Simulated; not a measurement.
The calculation used an electronic-structure code, DFT PBE, scalar-relativistic, plane waves, PAW. All cells share a 420 eV cutoff and Γ-centred k meshes spaced at most about 0.3 Å⁻¹ (about 0.25 or finer for metals, 2π included). No spin polarisation.

These are static total energies at zero pressure.

Compare these two cells of CdSb₃O, each relaxed at this level.

A. Space group Pm-3m (No. 221), cubic, a = 5.473 Å. Around Cd lie 6 Sb at 2.74 Å; around Sb lie 2 Cd at 2.74 Å, 4 O at 3.87 Å and 8 Sb at 3.87 Å; O has 12 Sb at 3.87 Å (long contacts).

B. Space group Pm-3m (No. 221), cubic, a = 4.855 Å. Around Cd lie 12 Sb at 3.43 Å; Sb is surrounded by 2 O at 2.43 Å, 4 Cd at 3.43 Å and 8 Sb at 3.43 Å; around O lie 6 Sb at 2.43 Å.

**Question.** Which placement of the atoms is lower in energy, and by how much?

**Answer.** B is lower, by 1.22 eV/atom. The two share one framework of sites and differ in which element sits where. A has the antiperovskite type, space group Pm-3m (No. 221), 32.8 Å³/atom and no gap on its mesh; B has the antiperovskite type, space group Pm-3m (No. 221), 22.9 Å³/atom and no gap. Counting Cd or Sb atoms around O (for each partner element, those within 1.25 times its shortest distance or 1.15 times the sum of covalent radii, where it is the nearest in units of that sum or under 1.3; the shortest distance is added where it is long for a bond), A has O 12 from 3.9 Å and B has O 6 from 2.4 Å. The denser one is the lower, and pressure would at first widen the difference. Even the lower one lies +0.05 eV/atom against the reference forms of the elements (uncorrected), a margin that errors in the energy of the gaseous reference can exceed. Both come from invented guesses. The lowest form computed isn't among them: it has space group P4/mmm (No. 123), 26.0 Å³/atom and lies 60 meV/atom below the best shown.

Spin–orbit coupling, which can matter for Sb, is left out.
